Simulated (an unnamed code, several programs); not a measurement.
GaBAs2, ordered on the zincblende lattice (R3m) with 4 atoms a cell, relaxed with PBE in the unnamed code (plane waves, PAW): the symmetry is R3m (No. 160, trigonal); conventional cell a = 3.726 Å, c = 18.580 Å, 18.61 Å³ an atom. B has 4 As at 2.08–2.25 Å; Ga has 4 As at 2.37–2.47 Å; As has 3 B at 2.25 Å and 1 Ga at 2.47 Å; As has 1 B at 2.08 Å and 3 Ga at 2.37 Å. The cell was then scaled with its shape and fractional coordinates held, which makes it stiffer than a relaxed compression. All values are calculated for a non-magnetic cell, which may be hypothetical.

```tsv
V (Å³/atom)	E (meV/atom)
17.495	20.25
18.611	0.00
19.170	4.33
19.728	16.23
```

Q: Pass a cubic E = c₀ + c₁u + c₂u² + c₃u³, with u = V − 18.751 Å³, through these points.

A: c₀ = 0.29, c₁ = +4.038, c₂ = 14.014, c₃ = -1.4777 (meV and Å³).

Q: Where is the minimum, and what bulk modulus follows?

A: dE/du = 0 at u = -0.141, so V₀ = 18.61 Å³. B = V₀ d²E/dV² = 18.61 × (2c₂ + 6c₃u) = 18.61 × 29.277 = 545 meV/Å³, and 1 meV/Å³ is 0.16022 GPa: 87 GPa. A third-order Birch-Murnaghan fit to all five points gives 18.61 Å³ and 86 GPa.

Q: Predict the energy and the pressure at the withheld volume, 18.053 Å³.

A: With u = -0.698: E ≈ 4.80 meV and P = −dE/dV ≈ +2.83 GPa. The run gives 4.77 meV and, from its stress, +2.82 GPa.

Run times: 5 of the runs behind this (PBE single point; inputs of 4 atoms) needed 3.5 to 4.2 s of wall time each (median 3.7 s), on 2 threads of Arm Neoverse V1. Launch command: `dft run input.yaml --threads 2 --pin off --max-ram 2764MiB --backend cpu --events-out ev --progress --plain --runs-dir out`. The hosts were shared, and the unnamed code was a development build.
